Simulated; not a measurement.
## YbP, one cell by several methods

```xyz
2
Lattice="0.0000 3.1441 3.1441 3.1441 0.0000 3.1441 3.1441 3.1441 0.0000" Properties=species:S:1:pos:R:3 pbc="T T T"
Yb    0.0000    0.0000    0.0000
P     1.5720    1.5720    1.5720
```

Atoms are numbered in the order listed.

The structure comes from a relaxation in the same program, started in the zincblende type, and has space group F-43m. Whether it is a known phase or the ground state wasn't checked.

Semilocal functionals without a Hubbard term describe localised f shells poorly; where the shell is localised, the real material differs.

Spin–orbit coupling is left out, though it moves levels of the heavy atoms by tenths of an eV or more.

Levels of theory: DFT, PBE, PAW with the program's default frozen-core files, scalar-relativistic; DFT, PBE, all-electron PAW with datasets made for the crystal, scalar-relativistic; DFT, PBE, all-electron LAPW, scalar-relativistic.

For PAW: a Γ-centred 9×9×9 k mesh, Fermi–Dirac smearing of 0.05 eV, cutoff 420 eV, no spin polarisation. The crystal-made all-electron datasets (AE datasets) take a cutoff of 280 eV at this cell. LAPW targets a basis error of 0.5 meV/atom. The runs share mesh, smearing and spin set-up. Plane-wave (PAW) pressures include the program's estimate of the Pulay term.

Stress and pressure are positive in compression.

Levels count from the Fermi level.

```tsv
quantity	PAW	AE datasets	LAPW
pressure (GPa)	-0.03	-0.03	-0.03
highest filled level at X (eV)	-0.348	-0.348	-0.348
lowest empty level at X (eV)	0.116	0.116	0.116
highest filled level at W (eV)	-0.202	-0.202	-0.202
lowest empty level at W (eV)	0.038	0.038	0.038
```

PAW's pressure differs from the LAPW value by about 0.01 GPa or less. Datasets made for the crystal and LAPW share parts of one code, so their agreement isn't an independent check.

Timing: 3 timed runs behind this (inputs of 2 atoms) took 25 to 40 s of wall time each, on one thread (processor not recorded). The program was a development build.
